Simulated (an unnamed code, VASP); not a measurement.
## WS2: VASP beside the unnamed code

File INCAR:

```
  PREC = Accurate
  ENCUT = 520
  EDIFF = 1E-7
  ISMEAR = 0
  SIGMA = 0.04
  LREAL = False
  LASPH = True
  NELM = 100
  ALGO = Normal
  ISIF = 2
  LWAVE = False
  LCHARG = True
  LDIPOL = True
  IDIPOL = 3
  DIPOL = 0.5 0.5 0.676
  GGA = PS
  IVDW = 12
  LELF = True
  LVHAR = True
  LVACPOTAV = True
  NBANDS = 20
```

The input KPOINTS:

```
regular mesh
0
Gamma
  12 12 1
```

Contents of POSCAR:

```
WS2
1.0
    3.1236330269      0.0000000000      0.0000000000
   -1.5618165135      2.7051455534      0.0000000000
    0.0000000000      0.0000000000     27.4354155915
S W
2 1
Direct
    0.6666666667      0.3333333333      0.6176666098
    0.6666666667      0.3333333333      0.7334612600
    0.0000000000      1.0000000000      0.6763158037
```

Input for the unnamed code:

```yaml
crystal:
  lattice:
    - [3.1236330269, 0.0, 0.0]
    - [-1.5618165135, 2.7051455534, 0.0]
    - [0.0, 0.0, 27.4354155915]
  atoms:
    - { symbol: S, position: [0.6666666667, 0.3333333333, 0.6176666098] }
    - { symbol: W, position: [0.0, 1.0, 0.6763158037] }
    - { symbol: S, position: [0.6666666667, 0.3333333333, 0.73346126] }
basis:
  ecutwfc: 420
kpoints:
  mp_grid: { grid: [12, 12, 1] }
hamiltonian:
  xc: pbesol
  dispersion: d3bj
scf:
  occupations: { method: gaussian, width: 0.04 }
  n_extra_bands: 7
  max_iter: 160
output:
  forces: true
  eigenvalues: true
efield:
  axis: 3
  dipole_correction: true
```

Alike in both runs: task single point; functional PBEsol; dispersion D3(BJ); k mesh 12 × 12 × 1; occupations gaussian, width 0.04 eV; no spin polarisation.

|  | VASP | unnamed code |
| --- | --- | --- |
| version | VASP 6.6.1 | unnamed code |
| potentials or method | VASP PAW PBE potentials, release 64 (S, W_sv) | scalar-relativistic, plane waves, PAW |
| plane-wave cutoff (eV) | 520 | 420 |
| valence electrons in the cell | 26 | 26 |

VASP gave:

* gap on the k mesh at the Fermi level (eV): 1.92
* least direct gap on the mesh (eV): 2.08
* rms of the force components (eV/Å): 0.311

Q: What did the unnamed code give for the same quantities?

A: gap on the k mesh at the Fermi level (eV): 1.92; least direct gap on the mesh (eV): 2.08; rms of the force components (eV/Å): 0.315.

Caveats: the PAW data sets were made with another functional, which shifts forces and pressure a little (VASP); spin-orbit coupling is left out, which moves the levels of the heavy elements. Expect the measured gap to be larger: semilocal functionals such as PBEsol lack the derivative discontinuity.

Time and hardware:

- unnamed code: 2.9 s of wall time on 2 threads of an Intel Xeon 6975P-C (Granite Rapids), started by `dft run input.yaml --threads 2 --pin off --max-ram 5120MiB --backend cpu --events-out ev --progress --plain --runs-dir out`.

Each time is that of a single run on a host shared with other jobs, which can slow it. A time includes anything else that the run computed. The unnamed code was a development build.
